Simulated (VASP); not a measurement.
Input of a VASP 6.6.1 run:

INCAR

```
SYSTEM = ZrN
PREC = Accurate
ENCUT = 520
EDIFF = 1E-6
ISMEAR = 1
SIGMA = 0.1
LREAL = .False.
LASPH = .True.
NELM = 100
ALGO = Fast
ISIF = 2
LWAVE = .False.
LCHARG = .False.
LDIPOL = .True.
IDIPOL = 3
DIPOL = 0.5 0.5 0.500
GGA = PE
NBANDS = 44
```

Contents of KPOINTS:

```
regular mesh
0
Gamma
  12 12 1
  0 0 0
```

File POSCAR:

```
ZrN
1.0
    3.2492474845      0.0000000000      0.0000000000
    0.0000000000      3.2492474845      0.0000000000
    0.0000000000      0.0000000000     28.9845202105
Zr N
4 4
Direct
    0.0000000000      0.0000000000      0.3848840943
    0.5000000000      0.5000000000      0.4609420612
    0.0000000000      0.0000000000      0.5390579407
    0.5000000000      0.5000000000      0.6151159043
    0.5000000000      0.5000000000      0.3795129235
    0.0000000000      0.0000000000      0.4594696734
    0.5000000000      0.5000000000      0.5405303203
    0.0000000000      0.0000000000      0.6204870765
```

Potentials or basis: VASP PAW PBE potentials, release 64 (Zr_sv, N).

Run with:

```console
$ cat potpaw_PBE.64/Zr_sv/POTCAR potpaw_PBE.64/N/POTCAR > POTCAR
$ mpirun -np 1 vasp_std > vasp.out
```

**Question.** Predict the largest force.

**Answer.** 0.015 eV/Å.

**Question.** Estimate the band gap on the k mesh.

**Answer.** None (metal or under the smearing width).

Forces in eV/Å, atoms in the order of the input:
```
Zr   0.000  0.000 -0.015
Zr   0.000  0.000  0.005
Zr   0.000  0.000 -0.005
Zr   0.000  0.000  0.015
N    0.000  0.000 -0.005
N    0.000  0.000  0.006
N    0.000  0.000 -0.006
N    0.000  0.000  0.005
```

Time and hardware: the PBE single point behind this (8 atoms in its input) took 21 min on one MPI rank of Intel Xeon Platinum 8375C (Ice Lake). The host was shared with other jobs.
